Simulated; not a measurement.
# LaS (antiNiAs): a single-point run

Aim: a sound single-point run of LaS (antiNiAs). The structure is shown as the input types it.

Program: an electronic-structure code. Level of theory: DFT PBEsol, scalar-relativistic, plane waves, PAW. These are calculated values, not measurements.

1 further run of the same task is left out (it didn't finish).

### 1 The structure to begin with

The structure is hexagonal, space group P6_3/mmc (No. 194). The conventional cell has a = 4.041 Å, b = 4.041 Å, c = 6.959 Å, α = 90.00°, β = 90.00°, γ = 120.00°. La (site symmetry -6m2) has 6 S at 2.91 Å as nearest neighbours. Around S (site symmetry -3m) lie 6 La at 2.91 Å.

Coordinates:

```xyz
4
Lattice="4.0411 0.0000 0.0000 -2.0205 3.4997 0.0000 0.0000 0.0000 6.9585" Properties=species:S:1:pos:R:3 pbc="T T T"
La    0.0000    2.3331    1.7396
La    2.0205    1.1666    5.2189
S     0.0000    0.0000    0.0000
S     0.0000    0.0000    3.4793
```

### 2 The calculation

Contents of input.yaml:

```yaml
crystal:
  lattice:
    - [4.04106509349, 2.886754637398e-11, 0.0]
    - [-2.02053254677, 3.499665029294, 0.0]
    - [0.0, 0.0, 6.9585317842]
  atoms:
    - { symbol: La, position: [0.3333333333333, 0.6666666666667, 0.25] }
    - { symbol: La, position: [0.6666666666667, 0.3333333333333, 0.75] }
    - { symbol: S, position: [0.0, 0.0, 0.0] }
    - { symbol: S, position: [0.0, 0.0, 0.5] }
basis:
  ecutwfc: 420
  ecutrho_ratio: 4
kpoints:
  mp_grid: { grid: [8, 8, 6] }
hamiltonian:
  xc: pbesol
scf:
  occupations: { method: gaussian, width: 0.05 }
  max_iter: 2
output:
  forces: true
  stress: true
```

Run with:

```
> dft run input.yaml --threads 4 --pin off --max-ram 4096MiB --backend cpu --events-out ev --progress --plain --runs-dir out
```

What happens when this is run?

No self-consistency after 2 cycles. The density residual dr2 fell from 0.0304 to 0.0078 eV (threshold 1.0e-7) and was still falling. Its last energy is not a result.

The suspect setting: scf.max_iter is 2. The cap on SCF cycles is too low for this system: the loop was cut off before the input and output densities agreed.

Remedy: delete scf.max_iter (the default then holds).

Time and hardware: of two timed runs behind this (inputs of 4 atoms; 1 unconverged or failed), the shorter lasted 1.5 s of wall time and the longer 13 s, on 4 threads of Arm Neoverse N1. The hosts were shared, and the program was a development build.
